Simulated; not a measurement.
The elements of this relaxed trial crystal are hidden behind letters.

```
lattice vectors (Å)
   4.3154    0.0000    0.0000
   0.0000    4.3154    0.0000
   0.0000    0.0000   18.4443
fractional positions
X 0.0000 0.0000 0.0000
Z 0.0000 0.0000 0.6713
Z 0.5000 0.5000 0.8427
Z 0.5000 0.5000 0.1573
Z 0.0000 0.0000 0.3287
Z 0.5000 0.5000 0.5000
Q 0.5000 0.0000 0.7570
Q 0.0000 0.5000 0.9287
Q 0.5000 0.0000 0.0713
Q 0.0000 0.5000 0.2430
Q 0.5000 0.0000 0.4143
Q 0.0000 0.5000 0.5857
```

Level of theory: DFT PBE, scalar-relativistic, plane waves, PAW. Cutoff 420 eV, Γ-centred 8×8×2 mesh (12-atom cell), Gaussian smearing of 0.02 eV, no spin polarisation.

- Space group: P-4m2 (No. 115)
- Conventional cell: a = 4.315 Å, c = 18.444 Å
- Volume per atom: 28.62 Å³
- Density: 5.32 g/cm³
- Energy over the elements: −0.638 eV/atom
- Gap on the 8×8×2 mesh of the 12-atom cell: 0.54 eV

Energies are uncorrected and count from the elements' standard states at the same level.

Problem. X is a d-block element of period 4, Z is a d-block element of period 5 and Q is a p-block element of period 4. Which elements are they?

Solution. X = Zn, Z = Cd, Q = Se, so the formula is ZnCd5Se6. Density times volume gives a mean mass of 5.32 × 28.62/1.6605 = 91.7 u per atom, and this set has 91.8 u. Zn is surrounded by 4 Se at 2.53 Å; around Cd on a site of symmetry 2mm lie 4 Se at 2.67 Å; Se on its first site is surrounded by 4 Cd at 2.67 Å; 4 more sites not described. Other sets within the hints have nearly the same mass, so mass alone doesn't settle it; this one was computed.

Kohn–Sham gaps at this level usually fall short of measured ones. A structure relaxed within its symmetry needn't be a true minimum.

Wall times with 12 atoms in the input, where recorded: PBE single point, 9.5 s; PBE cell relaxation (2 runs), 56 s to 5 min each. They ran on one thread of Intel Xeon 6975P-C (Granite Rapids). Launch command: `dft run input.yaml --threads 1 --pin off --max-ram 2560MiB --backend cpu --events-out ev --progress --plain --runs-dir out`. The times give a sense of scale, and aren't a controlled comparison. The hosts were shared, and the program was a development build.
